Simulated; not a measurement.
**Structure optimisation: nickel, simple cubic**

Level of theory: DFT, PBEsol, plane waves (420 eV) with PAW, scalar-relativistic. The PAW files were generated under PBE, with cores re-solved for the functional.

k-point mesh 14×14×14, Fermi-Dirac smearing 0.1 eV, no spin polarisation. Cell and atoms relax.

Starting structure:

```yaml
crystal:
  lattice:
    - [2.2775907947, 0.0, 0.0]
    - [0.0, 2.2775907947, 0.0]
    - [0.0, 0.0, 2.2775907947]
  atoms:
    - { symbol: Ni, position: [0.0, 0.0, 0.0] }
hamiltonian:
  xc: pbesol
  pseudopotentials:
    kind: paw
    paw:
      Ni: "pseudopotentials/Ni.paw"
basis:
  ecutwfc: 420
  fft_grid_basis: typed
kpoints:
  mp_grid: { grid: [14, 14, 14], shift: [0, 0, 0] }
magnetization:
  spin_polarized: false
scf:
  occupations: { method: fermi_dirac, width: 0.1 }
relax:
  max_steps: 60
  f_tol: 0.01
  cell: {}
output:
  write_density: true
  write_potential: true
  elf: true
  volumetric_format: npy
```

**Question.** What cell does the relaxation end in?

**Answer.** Pm-3m with a = 2.287 Å; 11.96 Å³ per atom against 11.81 at the start (1.2 %).

**Question.** How much energy does the relaxation gain?

**Answer.** 1.0 meV per atom.

Path of the relaxation (the plane waves are chosen anew near the end, which can shift the energy a little):

| step | E − E(final) (meV/atom) | V (Å³/atom) | P (GPa) | max force (eV/Å) |
| --- | --- | --- | --- | --- |
| 0 | 0.98 | 11.815 | 2.16 | 0.000 |
| 1 | 0.29 | 11.885 | 1.11 | 0.000 |
| 2 | 0.05 | 11.960 | 0.03 | 0.000 |
| 3 | 0.00 | 11.960 | 0.02 | 0.000 |

Spin polarisation is off here; a magnetic state may lie lower.

Time and hardware: the PBEsol relaxation behind this took 2.5 s of wall time on 2 threads of Arm Neoverse V2. The host was shared, and the program was a development build.
